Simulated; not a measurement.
Single points with PBE, PAW, spin-restricted, at the geometries given.

Problem. Rank them by pressure, from most stretched to most compressed.
A.
CaB2 (420 eV, 11×11×9 mesh on the cell that ran, as a rule the primitive one, gaussian 0.055 eV)
```
B Ca
1.0
     1.72163    2.98194    0.00000
    -1.72163    2.98194    0.00000
     0.00000    0.00000    3.80865
B Ca
2 1
Direct
  0.33330 0.33340 0.50000
  0.66660 0.66670 0.50000
  0.00000 0.00000 0.00000
```
B.
KCl3 (420 eV, 5×5×8 mesh on the cell that ran, as a rule the primitive one, fermi-dirac 0.1 eV)
Space group P6_3/m (No. 176). a = 7.638 Å, b = 7.638 Å, c = 4.335 Å, α = 90.00°, β = 90.00°, γ = 120.00°
```tsv
atom	site	symmetry	x	y	z
K	2d	-6..	0.3333	0.6667	0.7500
Cl	6h	m..	0.3882	0.3018	0.7500
```
C.
SrGaGeH (420 eV, 9×9×7 mesh on the cell that ran, as a rule the primitive one, fermi-dirac 0.1 eV)
Space group P3m1 (No. 156). a = 4.268 Å, b = 4.268 Å, c = 5.098 Å, α = 90.00°, β = 90.00°, γ = 120.00°
```csv
atom,site,symmetry,x,y,z
Sr,1a,3m.,0.0000,0.0000,0.0000
Ga,1b,3m.,0.3333,0.6667,0.5494
H,1b,3m.,0.3333,0.6667,0.9031
Ge,1c,3m.,0.6667,0.3333,0.4444
```

Solution. A (-7.6 GPa), C (-0.9 GPa), B (3.2 GPa).

Origins: KCl3, a known structure type with other elements, at an estimated volume; SrGaGeH, a known structure type with other elements, at an estimated volume; CaB2, a known structure type with other elements, at an estimated volume. Caveats for one or more cells: many states at the Fermi level without spin polarisation, so a magnetic state may lie lower.

Timing: 3 timed runs behind this (inputs of 3 to 8 atoms) took 24 to 40 s of wall time each, on one thread of Intel Xeon 6975P-C (Granite Rapids), where recorded. Some hosts were shared, so the times are rough. The program was a development build.
